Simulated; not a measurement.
**CdICl (P-6m2)**

Level of theory: DFT PBE+D3(BJ), scalar-relativistic, plane waves, PAW.

Settings: cutoff 420 eV, Γ-centred mesh 12×12×8 on the computed 3-atom cell, Gaussian smearing of 0.10 eV; no spin polarisation.

The structure is relaxed at this level of theory with its symmetry kept, and needn't be the ground state of this composition.

```cif
data_structure
_symmetry_space_group_name_H-M 'P 1'
_symmetry_Int_Tables_number 1
_cell_length_a 4.5777
_cell_length_b 4.5777
_cell_length_c 5.6716
_cell_angle_alpha 90.000
_cell_angle_beta 90.000
_cell_angle_gamma 120.000
_cell_volume 102.93
loop_
_atom_site_label
_atom_site_type_symbol
_atom_site_fract_x
_atom_site_fract_y
_atom_site_fract_z
_atom_site_occupancy
Cd1 Cd 0.33333 0.66667 0.94366 1
I1 I 0.33333 0.66667 0.44379 1
Cl1 Cl 0.00000 0.00000 0.94411 1
```

- Space group: P-6m2 (No. 187)
- Volume per atom: 34.31 Å³
- Kohn–Sham band gap: none (metal)
- Density of states at the Fermi level: 0.0 states/eV per cell
- Orbital (Löwdin) character within 0.5 eV of the Fermi level: I 5p 94 %
- Bader charge by site (e): Cd (1 in the cell) 1.00, I (1 in the cell) -0.42, Cl (1 in the cell) -0.58

Spin-orbit coupling is left out, which matters for the bands of heavy elements.

The cell was found from a structure generator's guess, not taken from experiment. Löwdin shares on free-atom orbitals overweight diffuse shells.

Wall-clock times with 3 atoms in the input, where recorded: PBE+D3(BJ) single point, 62 s; PBE+D3(BJ) cell relaxation, 95 s. They ran on one thread of Intel Xeon 6975P-C (Granite Rapids). Launch command: `dft run input.yaml --threads 1 --pin off --max-ram 2560MiB --backend cpu --events-out ev --progress --plain --runs-dir out`. This isn't a like-for-like benchmark. The hosts were shared, so the times are rough. The program was a development build.
